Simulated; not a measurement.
The elements of this relaxed trial crystal are hidden behind letters.

```
lattice vectors (Å)
   5.3968    0.0000    0.0000
  -2.6984    4.6738    0.0000
   0.0000    0.0000    3.5265
fractional positions
X 0.3333 0.6667 0.5000
X 0.6667 0.3333 0.5000
Z 0.0000 0.0000 0.0000
```

Method: DFT PBE, scalar-relativistic, plane waves, PAW. Cutoff 420 eV, Γ-centred 12×12×14 mesh (3-atom cell), Gaussian smearing of 0.10 eV, collinear spin.

- Space group: P6/mmm (No. 191)
- Conventional cell: a = 5.397 Å, c = 3.527 Å
- Volume per atom: 29.65 Å³
- Density: 7.95 g/cm³
- Formation energy: −0.43 eV/atom
- Gap on the 12×12×14 mesh of the 3-atom cell: 0 eV (a metal)
- Net moment per atom: 5.07 μB

Energies are uncorrected and count from the elements' standard states at the same level.

**Question.** X is a lanthanide and Z is a p-block element of period 5. Which elements are they?

**Answer.** X = Eu, Z = Sb, so the formula is Eu2Sb. Density times volume gives a mean mass of 7.95 × 29.65/1.6605 = 142.0 u per atom, and this set has 141.9 u. Among the elements that the hints allow, noble gases aside, only these give it. Around Eu lie 3 Eu at 3.12 Å, 2 Eu at 3.53 Å and 6 Sb at 3.58 Å; Sb has 2 Sb at 3.53 Å and 12 Eu at 3.58 Å.

These runs have no spin–orbit coupling, which can matter for Sb. The 4f shell of Eu is treated without a Hubbard U, which places its levels poorly. The magnetic state reached may not be the lowest. A structure relaxed within its symmetry needn't be a true minimum. Another cell of Eu2Sb relaxed alike, in Fm-3m, lies 0.40 eV/atom lower, so this cell isn't the stable form at this level.

Wall time of the runs with 3 atoms in the input, where recorded: PBE single point, 13 s; PBE cell relaxation (4 runs), 48 s to 4.6 min each. They ran on one thread of Arm Neoverse V1. Launch command: `dft run input.yaml --threads 1 --pin off --max-ram 2560MiB --backend cpu --events-out ev --progress --plain --runs-dir out`. Each time covers all that its run computed. The hosts were shared, and the program was a development build.
